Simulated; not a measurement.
Input

```yaml
crystal:
  lattice:
    - [2.8932176295, 0.0, 0.0]
    - [0.0, 2.8932176295, 0.0]
    - [0.0, 0.0, 2.8932176295]
  atoms:
    - { symbol: Ag, position: [0.0, 0.0, 0.0] }
hamiltonian:
  xc: revpbe
  pseudopotentials:
    kind: paw
    paw:
      Ag: "pseudopotentials/Ag.paw"
basis:
  ecutwfc: 420
  fft_grid_basis: typed
kpoints:
  mp_grid: { grid: [18, 18, 18], shift: [0, 0, 0] }
magnetization:
  spin_polarized: false
scf:
  occupations: { method: fermi_dirac, width: 0.1 }
output:
  stress: true
```

Output

```
Engine: dft, aarch64-unknown-linux-gnu
Pseudopotentials: kind: paw
Pseudopotential: Ag, paw, valence charge 19, recommended cutoff 420 eV (normal) 
Functional definition: revPBE
  parameter kappa = 1.245
  parameter beta = 0.06672455060314922
  exchange = pbe_x(kappa = kappa, mu = beta*pi^2/3)
  correlation = pbe_c(beta = beta)
Crystal: 1 atoms, lattice volume = 24.218 Å³
Basis set: ecut = 420 eV, 461 PW (Γ)
Bands: 14, of which v1, the nominal top of the filled ones, is band 10 counted from 1 (9 counted from 0)
Symmetry: 48 space group operations
Space group: Pm-3m (ITA 221), of the structure as read, at distance tolerance 2.9e-5 Å
k-points: 220 of 5832
Non-local potential: Ag, projectors of the file, l = 0: 3, l = 1: 2, l = 2: 2, l = 3: 1
PAW form: soft (Blöchl's): semilocal exchange-correlation on the pseudo side does not see the compensation charge
PAW frozen core: Ag, regenerated for the run's functional, and the local potential with it (the file was generated under x = pbe(κ = 0.804, μ = 0.2195149727645171), c = pbe(β = 0.06672455060314922))
PAW one-centre angular grid: Ag, 590 points (default); XC on 64 Gauss nodes
Initial density: superposition of atomic densities (neutral atoms: chi_scale 0, normalization atom), corrected by the library's trained network
Initial wavefunctions: pseudopotential atomic-orbital guess
Functional: x = revpbe(κ = 1.245, μ = 0.2195149727645171), c = pbe(β = 0.06672455060314922)
SCF iter   1: F=—  HF=-7595.891843 eV  |F-HF|=—  |Δ(HF+E_count)|=         —  Δρ=3.18e-3  dr2=1.88e-3  ethr=1.77e-3  ⟨swp⟩=5.0  Hψ=15305  notcnv=0
SCF iter   2: F=—  HF=-7595.891737 eV  |F-HF|=—  |Δ(HF+E_count)|=   1.07e-4  Δρ=1.18e-3  dr2=1.44e-4  ethr=9.89e-6  ⟨swp⟩=2.3  Hψ=6110  notcnv=0
SCF iter   3: F=—  HF=-7595.891821 eV  |F-HF|=—  |Δ(HF+E_count)|=   8.43e-5  Δρ=4.36e-4  dr2=1.90e-5  ethr=7.57e-7  ⟨swp⟩=1.6  Hψ=3267  notcnv=0
SCF iter   4: F=—  HF=-7595.891840 eV  |F-HF|=—  |Δ(HF+E_count)|=   1.87e-5  Δρ=1.62e-5  dr2=6.67e-8  ethr=1.00e-7  ⟨swp⟩=2.1  Hψ=3785  notcnv=0
iter 5 did not close the SCF: its close was put off for the readings that it lacked (scf_convergence_deferred on its scf_iter line)
SCF iter   5: F=-7595.891840 eV  HF=-7595.891840 eV  |F-HF|=1.34e-9  |Δ(HF+E_count)|=   1.00e-7  Δρ=3.04e-6  dr2=1.09e-9  ethr=3.51e-10  ⟨swp⟩=2.1  Hψ=4258  notcnv=0
SCF iter   6: F=-7595.891840 eV  HF=-7595.891840 eV  |F-HF|=7.28e-12  |Δ(HF+E_count)|=   1.77e-9  Δρ=2.20e-7  dr2=1.36e-11  ethr=5.72e-12  ⟨swp⟩=1.8  Hψ=8584  notcnv=0
SCF 1 converged in 6 iterations: F = -7595.891840 eV  dr2 = 1.36e-11
SCF converged after 6 iterations
Free energy (F): -7595.891840 eV
Harris-Foulkes:  -7595.891840 eV  (|F-HF|=7.28e-12)
Internal energy: -7595.882539 eV  (E = F + TS)
E sigma→0 (E₀):  -7595.887190 eV
Entropy (-TS):   -0.009301 eV (-9.301 meV/atom)
Fermi energy:    10.844134 eV
--- Per-component energies (eV) ---
  E_band       = -346.824733
  E_kinetic    = 526.258407
  E_local      = -2814.595904  (includes V_loc(G=0)·N_el)
  E_nonlocal   = 80.183871
  E_hartree    = 1253.569938
  E_xc         = -183.671654
  E_vxc        = -232.813339  (∫ρ·V_xc dr)
  E_paw        = -3908.648198  (= ΣΔE_a)
  E_vpaw       = -412.997729  (= ΣTr[D̂ρ^β])
  E_aug_tail   = 0.000333  (compensation charges beyond the density's cutoff)
  E_ewald      = -2548.899872
  E_core_change = -0.079459  (= ΣΔE_core)
  E_smearing   = -0.009301  (= −TS)
  E_closure    = 0.000000  (closes the sum)
  Σ components = -7595.891840   (vs F -7595.891840, Δ=0.00e0)
--- Stress (GPa, compression-positive) ---
       -4.601541       0.000000       0.000000
       -0.000000      -4.601541       0.000000
        0.000000       0.000000      -4.601541
  P = ⅓ Tr σ = -4.6015 GPa (-46.015 kbar)
```

The revPBE equation of state behind this took 1.9 s of wall time on 2 threads (processor not recorded). The program was a development build.
